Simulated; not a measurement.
**From the elastic tensor of CoSi2Ni to moduli and sound speeds**

Theory: DFT PBE, scalar-relativistic, plane waves, PAW. Plane waves to 420 eV; Γ-centred k mesh 16×14×10; Gaussian smearing of 0.20 eV. Collinear spin, site moments 0.3, 0.0, 0.0, 0.0 μB.

Space group Pmm2 (No. 25), orthorhombic, a = 2.915 Å, b = 3.315 Å, c = 4.746 Å. Around Co lie 6 Si at 2.35–2.40 Å, 4 Ni at 2.69 Å and 2 Co at 2.91 Å; Si on its first site is surrounded by 2 Co at 2.35–2.40 Å, 4 Ni at 2.37 Å, 4 Si at 2.67 Å and 2 Si at 2.91 Å; Si on its second site is surrounded by 4 Co at 2.36 Å, 2 Ni at 2.36–2.38 Å, 4 Si at 2.67 Å and 2 Si at 2.91 Å; Ni is surrounded by 6 Si at 2.36–2.38 Å, 4 Co at 2.69 Å and 2 Ni at 2.91 Å.

The cell was found from a structure generator's guess, not taken from experiment. In a metal, frequencies and elastic constants depend on the k mesh and the smearing, soft modes and shear constants most.

Relaxed-ion constants (GPa, on the Cartesian axes of the calculation):
```
202.4 180.9 115.2   0.0   0.0   0.0
180.9 254.4 131.0   0.0   0.0   0.0
115.2 131.0 385.0   0.0   0.0   0.0
  0.0   0.0   0.0 134.5   0.0   0.0
  0.0   0.0   0.0   0.0 118.2   0.0
  0.0   0.0   0.0   0.0   0.0 138.4
```

Density 6.293 g/cm³; 4 atoms in 45.86 Å³.

With S = C⁻¹: B_V = (C11+C22+C33+2(C12+C13+C23))/9, G_V = (C11+C22+C33−C12−C13−C23+3(C44+C55+C66))/15, 1/B_R = S11+S22+S33+2(S12+S13+S23), 15/G_R = 4(S11+S22+S33−S12−S13−S23)+3(S44+S55+S66); Hill is their mean. Then v_l = √((B+4G/3)/ρ), v_t = √(G/ρ), v_m = [(2/v_t³+1/v_l³)/3]^(−1/3) and Θ = (ħ/k_B)·v_m·(6π²n/V)^(1/3) for n atoms in the volume V; E = 9BG/(3B+G), ν = (3B−2G)/(2(3B+G)) and A^U = 5G_V/G_R + B_V/B_R − 6.

```
Bulk modulus, Voigt / Reuss / Hill          : 188.5 / 179.4 / 184.0 GPa
Shear modulus, Voigt / Reuss / Hill         : 105.9 / 66.1 / 86.0 GPa
Young's modulus                             : 223 GPa
Poisson ratio                               : 0.298
Pugh ratio B/G                              : 2.14 (over 1.75, the rule of thumb for ductile)
Universal anisotropy index                  : 3.06
Longitudinal and transverse sound speeds    : 6888 and 3696 m/s
Debye temperature from the mean sound speed : 545 K
```

The PBE elastic-constant run behind this (4 atoms in its input) took 35 min of wall time on 4 threads of Intel Xeon at 2.7 GHz, with a peak memory of 1.9 GiB. Launch command: `dft run input.yaml --threads 4 --pin off --max-ram 8192MiB --backend cpu --events-out ev --progress --plain --runs-dir out`. The host was shared, so the time is rough. The program was a development build.
